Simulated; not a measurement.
**What DFT gives for NbN**

```
CELL_PARAMETERS angstrom
3.92241 6.13175 0.00000
3.92241 -6.13175 0.00000
0.00000 0.00000 3.64337
ATOMIC_POSITIONS crystal
Nb 0.00000 0.00000 0.00000
Nb 0.50000 0.50000 0.00000
N 0.25000 0.25000 0.00000
N 0.75000 0.75000 0.00000
```

The numbers come from plane-wave PAW DFT: LDA, non-collinear spin, 420 eV, 3×3×6 Γ-centred k points, fermi-dirac occupations (width 0.1 eV). Nothing was relaxed.

Magnetic state (reached from a saved solution, and it need not be the lowest): Nb1 along (0.19, 0.98, -0.01), Nb2 along (-0.19, -0.98, 0.01).

**Formation energy.** 1.79 eV an atom against the elements' usual phases (free molecules for gases, crystals otherwise, with no correction for O₂ or N₂), so at this geometry it isn't bound against them. Relaxing would lower it.
**Charges.** Bader charges in e: Nb +1.36, N -1.36. In the mean Nb gives up most and N takes most.
**Stress.** The pressure is -5.3 GPa (compression positive), so with the atoms held at these fractions the cell would first shrink. The principal stresses -8.8, -6.7, -0.3 GPa differ, so its shape would change too.
**Moments.** Nb1 1.18, Nb2 1.18 μB of spin moment in Bader basins; net size 0.00 μB a cell.
**Electronic structure.** It is a metal, with about 6.6 states/eV a cell as the mean within 0.25 eV of the Fermi level, mostly Nb d (64 %), N p (22 %) and Nb s (12 %).

Origin: a known structure type with other elements, at an estimated volume, so it need not be a known compound. Caveats: the k mesh is coarse if the cell is a metal.

The run behind this (4 atoms in its input) took 52 s of wall time on 2 threads (processor not recorded). The program was a development build.
